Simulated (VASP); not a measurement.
# Cd₂₇S₂₈: screened Coulomb integrals of an active space by constrained RPA

Cd₂₇S₂₈, defect, 55 atoms in the cell. PBE, constrained RPA for the effective Coulomb interaction; PAW potentials Cd_GW, S_GW (PBE set).

Target states: the levels about the Fermi energy that stand apart from the rest (chosen by energy alone, so states of the host may be among them); Empty bands asked for: 260; Cutoff of the response function (eV): 80.

## Input

INCAR.step1:
```
  ENCUT = 280
  PREC = Normal
  ISMEAR = 0
  SIGMA = 0.05
  LASPH = True
  EDIFF = 1E-5
  GGA = PE
  ISYM = 0
  ISPIN = 2
  MAGMOM = 55*0.05
  LREAL = Auto
  ALGO = Fast
  IBRION = 2
  NSW = 25
  EDIFFG = -0.04
  NELM = 80
  LWAVE = False
  LCHARG = False
```

INCAR.step2:
```
  ENCUT = 280
  PREC = Accurate
  ISMEAR = -1
  SIGMA = 0.05
  LASPH = True
  EDIFF = 1E-7
  GGA = PE
  ISYM = 0
  ALGO = Normal
  NELM = 150
  LWAVE = True
  LCHARG = False
```

INCAR.step3, as INCAR.step2 but for:
```
- NELM = 150
+ NELM = 40
+ NELMIN = 12
+ NBANDS = 506
+ LOPTICS = True
```

INCAR.step4:
```
  ENCUT = 280
  PREC = Accurate
  ISMEAR = -1
  SIGMA = 0.05
  LASPH = True
  GGA = PE
  ISYM = 0
  ALGO = CRPA
  NBANDS = 512
  ENCUTGW = 80
  PRECFOCK = Fast
  LOCALIZED_BASIS = BLOCH
  LWAVE = False
  LCHARG = False
  NCRPA_BANDS = 245 246 247
  NTARGET_STATES = 245 246 247
```

KPOINTS:
```
k-points
0
Gamma
  1 1 1
```

POSCAR.step1:
```
Cd27S28
1.0
   10.3750000000      3.5940054257     -6.7370000000
   -2.0750000000     10.7820162771      0.0000000000
    8.3000000000      0.0000000000      6.7370000000
Cd S
27 28
Direct
    0.0238095238      0.2142857143      0.0238095238
    0.0476190476      0.4285714286      0.5476190476
    0.1666666667      0.5000000000      0.1666666667
    0.9761904762      0.7857142857      0.4761904762
    0.0952380952      0.8571428572      0.0952380952
    0.2619047619      0.3571428571      0.7619047619
    0.3809523809      0.4285714286      0.3809523809
    0.1904761905      0.7142857143      0.6904761905
    0.3095238095      0.7857142857      0.3095238095
    0.1190476191      0.0714285714      0.6190476191
    0.2380952381      0.1428571429      0.2380952381
    0.4761904762      0.2857142857      0.9761904762
    0.5952380952      0.3571428572      0.5952380952
    0.4047619048      0.6428571428      0.9047619048
    0.5238095238      0.7142857143      0.5238095238
    0.3333333333      1.0000000000      0.8333333333
    0.4523809524      0.0714285714      0.4523809524
    0.6904761905      0.2142857143      0.1904761905
    0.8095238095      0.2857142857      0.8095238095
    0.6190476191      0.5714285714      0.1190476191
    0.7380952381      0.6428571429      0.7380952381
    0.5476190476      0.9285714286      0.0476190476
    0.6666666667      0.0000000000      0.6666666667
    0.8333333333      0.5000000000      0.3333333333
    0.9523809524      0.5714285714      0.9523809524
    0.7619047619      0.8571428571      0.2619047619
    0.8809523809      0.9285714286      0.8809523809
    0.7440476191      0.1964285714      0.6190476191
    0.8630952381      0.2678571429      0.2380952381
    0.8869047619      0.4821428571      0.7619047619
    0.0059523809      0.5535714286      0.3809523809
    0.8154761905      0.8392857143      0.6904761905
    0.9345238095      0.9107142857      0.3095238095
    0.1011904762      0.4107142857      0.9761904762
    0.2202380952      0.4821428572      0.5952380952
    0.0297619048      0.7678571428      0.9047619048
    0.1488095238      0.8392857143      0.5238095238
    0.9583333333      0.1250000000      0.8333333333
    0.0773809524      0.1964285714      0.4523809524
    0.3154761905      0.3392857143      0.1904761905
    0.4345238095      0.4107142857      0.8095238095
    0.2440476191      0.6964285714      0.1190476191
    0.3630952381      0.7678571429      0.7380952381
    0.1726190476      0.0535714286      0.0476190476
    0.2916666667      0.1250000000      0.6666666667
    0.5297619048      0.2678571428      0.4047619048
    0.6488095238      0.3392857143      0.0238095238
    0.4583333333      0.6250000000      0.3333333333
    0.5773809524      0.6964285714      0.9523809524
    0.3869047619      0.9821428571      0.2619047619
    0.5059523809      0.0535714286      0.8809523809
    0.6726190476      0.5535714286      0.5476190476
    0.7916666667      0.6250000000      0.1666666667
    0.6011904762      0.9107142857      0.4761904762
    0.7202380952      0.9821428572      0.0952380952
```

Commands (each step's output is kept before the next begins):
```
cat potpaw_PBE.64/Cd_GW/POTCAR potpaw_PBE.64/S_GW/POTCAR > POTCAR
cp INCAR.step1 INCAR
cp POSCAR.step1 POSCAR
mpirun -np 8 vasp_gam > vasp.out
cp CONTCAR POSCAR
rm WAVECAR CHG
cp INCAR.step2 INCAR
mpirun -np 8 vasp_std > vasp.out
cp INCAR.step3 INCAR
mpirun -np 8 vasp_std > vasp.out
cp INCAR.step4 INCAR
mpirun -np 8 vasp_std > vasp.out
```

## Result

- Screened Coulomb integral, mean over all pairs of target states (eV): 0.42
- Bare Coulomb integral, mean over all pairs (eV): 3.89
- Screened exchange between different states, mean (eV): 0.03
- Bare exchange between different states, mean (eV): 0.06

Target levels:

| Band | Energy (eV) | Occupation |
|---|---|---|
| 245 | 2.38 | 0.76 |
| 246 | 2.41 | 0.64 |
| 247 | 2.41 | 0.60 |

Screened density-density integrals (eV):

| Band | 245 | 246 | 247 |
|---|---|---|---|
| 245 | 0.48 | 0.40 | 0.39 |
| 246 | 0.40 | 0.47 | 0.40 |
| 247 | 0.39 | 0.40 | 0.47 |

Screened exchange integrals (eV):

| Band | 245 | 246 | 247 |
|---|---|---|---|
| 245 | 0.48 | 0.03 | 0.03 |
| 246 | 0.03 | 0.47 | 0.03 |
| 247 | 0.03 | 0.03 | 0.47 |

Bare density-density integrals (eV):

| Band | 245 | 246 | 247 |
|---|---|---|---|
| 245 | 4.01 | 3.82 | 3.80 |
| 246 | 3.82 | 4.00 | 3.84 |
| 247 | 3.80 | 3.84 | 4.07 |

Limits: at Gamma alone the cell of 55 atoms responds, the targets' own transitions included, like a medium with a dielectric constant of 11.8, and the screened values are too low where the host's own constant is smaller; no larger cell was tried.

VASP 6.6.1 took 650 s on 8 cores (AMD EPYC 9R45 (Zen 5)), a shared host.
